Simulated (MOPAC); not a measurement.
Settings test, MOPAC on NaH

Simulated with MOPAC 23.2.5. This is a test of settings. The cell was built from a prototype and was relaxed with r2SCAN in plane waves (unnamed code). Not every such cell is a known phase. All runs are without spin polarisation.

It is cubic, F-43m (No. 216); conventional cell a = 5.194 Å, 17.51 Å³ an atom. Around Na lie 4 H at 2.25 Å; around H lie 4 Na at 2.25 Å.

The base run uses PM7 on a cluster of 64 atoms.

```
PM7 1SCF GRADIENTS AUX(PRECISION=6) THREADS=1
crystal as a cluster of 2x2x2 conventional cells

Na 7.790763 1 0.000000 1 -7.790763 1
H 9.089224 1 1.298461 1 -6.492303 1
Na 2.596921 1 0.000000 1 -7.790763 1
H 3.895382 1 1.298461 1 -6.492303 1
Na 5.193842 1 2.596921 1 -7.790763 1
H 6.492303 1 3.895382 1 -6.492303 1
Na 7.790763 1 5.193842 1 -7.790763 1
H 9.089224 1 6.492303 1 -6.492303 1
Na 5.193842 1 0.000000 1 -5.193842 1
H 6.492303 1 1.298461 1 -3.895382 1
Na 7.790763 1 2.596921 1 -5.193842 1
H 9.089224 1 3.895382 1 -3.895382 1
Na 7.790763 1 0.000000 1 -2.596921 1
H 9.089224 1 1.298461 1 -1.298461 1
Na 0.000000 1 2.596921 1 -7.790763 1
H 1.298461 1 3.895382 1 -6.492303 1
Na 2.596921 1 5.193842 1 -7.790763 1
H 3.895382 1 6.492303 1 -6.492303 1
Na 5.193842 1 7.790763 1 -7.790763 1
H 6.492303 1 9.089224 1 -6.492303 1
Na 0.000000 1 0.000000 1 -5.193842 1
H 1.298461 1 1.298461 1 -3.895382 1
Na 2.596921 1 2.596921 1 -5.193842 1
[... 27 lines left out ...]
Na 0.000000 1 0.000000 1 0.000000 1
H 1.298461 1 1.298461 1 -9.089224 1
Na 2.596921 1 2.596921 1 0.000000 1
H 3.895382 1 3.895382 1 -9.089224 1
Na 5.193842 1 5.193842 1 0.000000 1
H 6.492303 1 6.492303 1 -9.089224 1
Na 7.790763 1 7.790763 1 0.000000 1
H 9.089224 1 9.089224 1 -9.089224 1
Na 0.000000 1 7.790763 1 -2.596921 1
H 1.298461 1 9.089224 1 -1.298461 1
Na 0.000000 1 5.193842 1 0.000000 1
H 1.298461 1 6.492303 1 -9.089224 1
Na 2.596921 1 7.790763 1 0.000000 1
H 3.895382 1 9.089224 1 -9.089224 1
Tv 10.387684 1 0.000000 1 0.000000 1
Tv 0.000000 1 0.000000 1 -10.387684 1
Tv 0.000000 1 10.387684 1 0.000000 1
```

Command: `mopac run.mop`. It took 0.78 s on 1 thread of Arm Neoverse V1, on a shared host, peak memory 0.018 GiB.

It converged with a gap of 12.34 eV. MOPAC's gap is a Hartree-Fock orbital gap, usually far wider than a measured one, and its energy is the heat of formation.

Each further run moved one setting: method (Hamiltonian); CUTOFP (reach of the lattice sums in Å); SCFCRT (SCF criterion); cluster (size of the cluster in conventional cells). Changes are from the base run, which isn't itself converged in every setting; energies of another Hamiltonian, functional, basis or charge aren't compared.

```
                          setting  how it ended  gap change (eV)  energy change (meV/atom)  time (s)
                     method = PM3     converged            -5.98                         –         1
                   method = MNDOD     converged            -3.10                         –         1
                     method = AM1     converged            -2.76                         –       1.2
                      CUTOFP = 10     converged            -0.01                       2.1      0.24
  SCFCRT = 1e-2 (poor on purpose)     converged             0.00                       0.0      0.78
cluster = 1x1x1 (poor on purpose)       refused                –                         –      0.05
```

SCFCRT = 1e-2 changes nothing that matters here. With cluster = 1x1x1 nothing was computed: the program refuses so small a cluster.

The end of the log, shortened, for cluster = 1x1x1:

```
    NO.       ATOM           X           Y           Z
 General Reference for PM7:
 "Optimization of Parameters for Semiempirical Methods VI: More Modifications to the
           Empirical Formula: H4 Na4  =     8 atoms
          Excessive size of lattice vector summation
          To avoid this problem, pack atoms more tightly in the central unit cell (try MAKPOL)
          To over-ride this safety check, add keyword 'GEO-OK'
 *     Error and normal termination messages reported in this calculation     *
 * Excessive size of lattice vector summation                                 *
 * JOB ENDED NORMALLY                                                         *
 TOTAL JOB TIME:             0.00 SECONDS
 == MOPAC DONE ==
```
